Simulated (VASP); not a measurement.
# Shielding tensors and field gradients of KF (Carobbiite)

Aim: NMR shielding tensors and field gradients of KF (Carobbiite). The cell is of the rock-salt type, one of the forms listed for this formula, which need not be the common one. The start is a cell from a database of measured crystal structures.

Program: VASP 6.6.1. Level of theory: PBE; plane waves and PAW (K_sv, F), in the first sound run; inputs show where later runs differ. Results are calculated unless marked as measured.

## (1) Starting point

The structure is cubic, space group Fm-3m (No. 225). Conventional cell: a = 5.344 Å, b = 5.344 Å, c = 5.344 Å, α = 90.00°, β = 90.00°, γ = 90.00°. K has 6 F at 2.67 Å nearest. F has 6 K at 2.67 Å nearest. Farther neighbours and most contacts between anions are not listed.

Structure file:

```cif
data_structure
_symmetry_space_group_name_H-M 'P 1'
_symmetry_Int_Tables_number 1
_cell_length_a 3.7786
_cell_length_b 3.7786
_cell_length_c 3.7786
_cell_angle_alpha 60.000
_cell_angle_beta 60.000
_cell_angle_gamma 60.000
_cell_volume 38.15
loop_
_atom_site_label
_atom_site_type_symbol
_atom_site_fract_x
_atom_site_fract_y
_atom_site_fract_z
_atom_site_occupancy
K1 K 0.00000 0.00000 0.00000 1
F2 F 0.50000 0.50000 0.50000 1
```

## (2) Ground state

The next steps need an insulator, so the gap is checked first.

Contents of INCAR:

```
SYSTEM = KF
PREC = Accurate
ENCUT = 520
EDIFF = 1E-07
NELM = 100
ISMEAR = 0
SIGMA = 0.01
LREAL = .FALSE.
ALGO = Normal
GGA = PE
NBANDS = 14
LORBIT = 11
LWAVE = .FALSE.
LCHARG = .FALSE.
KPAR = 2
```

Contents of POSCAR:

```
KF
1.0
    0.0000000000      2.6718500000      2.6718500000
    2.6718500000      0.0000000000      2.6718500000
    2.6718500000      2.6718500000      0.0000000000
K F
1 1
Direct
    0.0000000000      0.0000000000      0.0000000000
    0.5000000000      0.5000000000      0.5000000000
```

Contents of KPOINTS:

```
Automatic mesh
0
Gamma
6 6 6
0 0 0
```

Potentials, in the order of the species: K_sv and F (PBE family, release 64).

Run with:

```
$ mpirun -np 2 vasp_std
```

Output:

```text
[banner, memory and clock lines left out]
running    2 mpi-ranks, on    1 nodes
 distrk:  each k-point on    1 cores,    2 groups
 distr:  one band on    1 cores,    1 groups

 POSCAR found type information on POSCAR K F
 POSCAR found :  2 types and       2 ions
 LDA part: xc-table for (Slater+PW92), standard interpolation
 POSCAR, INCAR and KPOINTS ok, starting setup
 FFT: planning ... GRIDC
 FFT: planning ... GRID_SOFT
 FFT: planning ... GRID
 WAVECAR not read
 entering main loop
       N       E                     dE             d eps       ncg     rms          rms(c)
DAV:   1     0.108700049061E+03    0.10870E+03   -0.83476E+03   448   0.111E+03
DAV:   2    -0.507229800302E+01   -0.11377E+03   -0.10499E+03   586   0.301E+02
DAV:   3    -0.942570932687E+01   -0.43534E+01   -0.43341E+01   564   0.524E+01
DAV:   4    -0.955259113800E+01   -0.12688E+00   -0.12687E+00   634   0.797E+00
DAV:   5    -0.955350350597E+01   -0.91237E-03   -0.91236E-03   552   0.794E-01    0.633E+00
DAV:   6    -0.831989711927E+01    0.12336E+01   -0.37441E+00   484   0.158E+01    0.394E+00
DAV:   7    -0.829130908688E+01    0.28588E-01   -0.79096E-02   542   0.241E+00    0.228E+00
DAV:   8    -0.828790399077E+01    0.34051E-02   -0.54066E-02   502   0.241E+00    0.207E-01
DAV:   9    -0.828939953032E+01   -0.14955E-02   -0.49689E-03   544   0.584E-01    0.120E-01
DAV:  10    -0.828986641442E+01   -0.46688E-03   -0.56999E-04   516   0.207E-01    0.605E-02
DAV:  11    -0.829002149510E+01   -0.15508E-03   -0.17330E-04   460   0.105E-01    0.185E-02
DAV:  12    -0.829001529717E+01    0.61979E-05   -0.25562E-05   574   0.445E-02    0.475E-03
DAV:  13    -0.829001550442E+01   -0.20725E-06   -0.39565E-06   460   0.176E-02    0.265E-03
DAV:  14    -0.829001549956E+01    0.48626E-08   -0.22398E-07   556   0.504E-03
   1 F= -.82900155E+01 E0= -.82900155E+01  d E =-.456023E-38
```

The job ended after 7 s (2 MPI ranks of AMD EPYC 7R43, shared host; peak memory 0.24 GiB; 12 s of CPU time).

Lines that name or quote the potential files are left out of all logs, and their timing lines are given in words.

Parts of OUTCAR (step 2):

```text
ion  position               nearest neighbor table
   1  0.000  0.000  0.000-   2 2.67   2 2.67   2 2.67   2 2.67   2 2.67   2 2.67
   2  0.500  0.500  0.500-   1 2.67   1 2.67   1 2.67   1 2.67   1 2.67   1 2.67

  LATTYP: Found a face centered cubic cell.
 ALAT       =     5.3437000000

 Subroutine GETGRP returns: Found 48 space group operations
 (whereof 48 operations were pure point group operations)

The static configuration has the point symmetry O_h .

 Found     16 irreducible k-points:

   k-points           NKPTS =     16   k-points in BZ     NKDIM =     16   number of bands    NBANDS=     14

   dimension x,y,z NGX =    28 NGY =   28 NGZ =   28
   dimension x,y,z NGXF=    56 NGYF=   56 NGZF=   56

   ENCUT  =  520.0 eV  38.22 Ry    6.18 a.u.   7.03  7.03  7.03*2*pi/ulx,y,z

   NELECT =      16.0000    total number of electrons

 k-points in reciprocal lattice and weights: Automatic mesh
   0.00000000  0.00000000  0.00000000       0.005
   0.16666667  0.00000000  0.00000000       0.037
   0.33333333  0.00000000  0.00000000       0.037
   0.50000000  0.00000000  0.00000000       0.019
   0.16666667  0.16666667  0.00000000       0.028
   0.33333333  0.16666667  0.00000000       0.111
   0.50000000  0.16666667  0.00000000       0.111
  -0.33333333  0.16666667  0.00000000       0.111
  -0.16666667  0.16666667  0.00000000       0.056
[...]
-0.33333333  0.33333333  0.16666667       0.111
  -0.33333333  0.50000000  0.16666667       0.056

 average (electrostatic) potential at core
       1 -36.0909       2 -77.9501

 E-fermi :  -2.7158

 k-point     1 :       0.0000    0.0000    0.0000
  band No.  band energies     occupation
    ...
      4     -12.1924      2.00000
      5     -12.1924      2.00000
      6      -2.8046      2.00000
      7      -2.8046      2.00000
      8      -2.8046      2.00000
      9       3.3612      0.00000
     10       7.8747      0.00000
     11       7.8747      0.00000
     12       7.8747      0.00000
     13       9.5466      0.00000
    ...

 k-point     2 :       0.1667    0.0000    0.0000
  band No.  band energies     occupation
    ...
      4     -12.2018      2.00000
      5     -12.2018      2.00000
      6      -3.0369      2.00000
      7      -2.8940      2.00000
      8      -2.8940      2.00000
      9       4.1042      0.00000
     10       7.4935      0.00000
     11       8.2354      0.00000
     12       8.2354      0.00000
     13       9.8034      0.00000
    ...

 k-point     3 :       0.3333    0.0000    0.0000
  band No.  band energies     occupation
    ...
      4     -12.2201      2.00000
      5     -12.2201      2.00000
      6      -3.4266      2.00000
      7      -3.0672      2.00000
      8      -3.0672      2.00000
      9       5.6574      0.00000
     10       7.2796      0.00000
     11       8.9554      0.00000
     12       8.9554      0.00000
     13      10.6309      0.00000
    ...

  Total        0.3377308      0.3377308      0.3377308     -0.0000000      0.0000000     -0.0000000
  in kB       14.1845347     14.1845347     14.1845347     -0.0000000      0.0000000     -0.0000000
  external PRESSURE =      14.1845347 kB  Pullay stress =       0.0000000 kB

  energy-cutoff  :      520.00
  volume of cell :       38.15
      direct lattice vectors                 reciprocal lattice vectors
     0.000000000  2.671850000  2.671850000    -0.187136254  0.187136254  0.187136254
     2.671850000  0.000000000  2.671850000     0.187136254 -0.187136254  0.187136254
     2.671850000  2.671850000  0.000000000     0.187136254  0.187136254 -0.187136254

 POSITION                                       TOTAL-FORCE (eV/Angst)
 -----------------------------------------------------------------------------------
      0.00000      0.00000      0.00000         0.000000     -0.000000     -0.000000
      2.67185      2.67185      2.67185        -0.000000      0.000000      0.000000
 -----------------------------------------------------------------------------------
    total drift:                                0.000000      0.000000      0.000000

  FREE ENERGIE OF THE ION-ELECTRON SYSTEM (eV)
  ---------------------------------------------------
  free  energy   TOTEN  =        -8.2900154996 eV

  energy  without entropy=       -8.2900154996  energy(sigma->0) =       -8.29001550

 total charge
# of ion       s       p       d       tot
------------------------------------------
    1        1.958   5.593   0.033   7.584
    2        1.731   4.353   0.000   6.084
--------------------------------------------------
tot          3.689   9.946   0.033  13.668

[... 3 further parts left out ...]
```

The gap is read on the k-mesh alone, so it is an upper bound where the band edges lie off the mesh.

Numbers from this step:

| Property | Result |
| --- | --- |
| free energy (TOTEN) | -8.290 eV |
| Fermi energy | -2.716 eV |
| pressure | 1.418 GPa |
| gap on the k-mesh | 6.166 eV |
| least direct gap on the k-mesh | 6.166 eV |

The cell has a gap of 6.17 eV on this mesh.

[end of part 1 of 3]

[Lines on the potential files, build, host, timing and source positions are cut from VASP's logs without a mark.]

[Logs are printed without paths, hosts, clocks, repeated set-up lines and the standing remarks that a program may print on its own settings, such as how far it seeks lower states.]

[Hosts, paths, dates, database ids (printed as entryN), source tags and the programs' standing remarks are cut or masked in the printed files.]
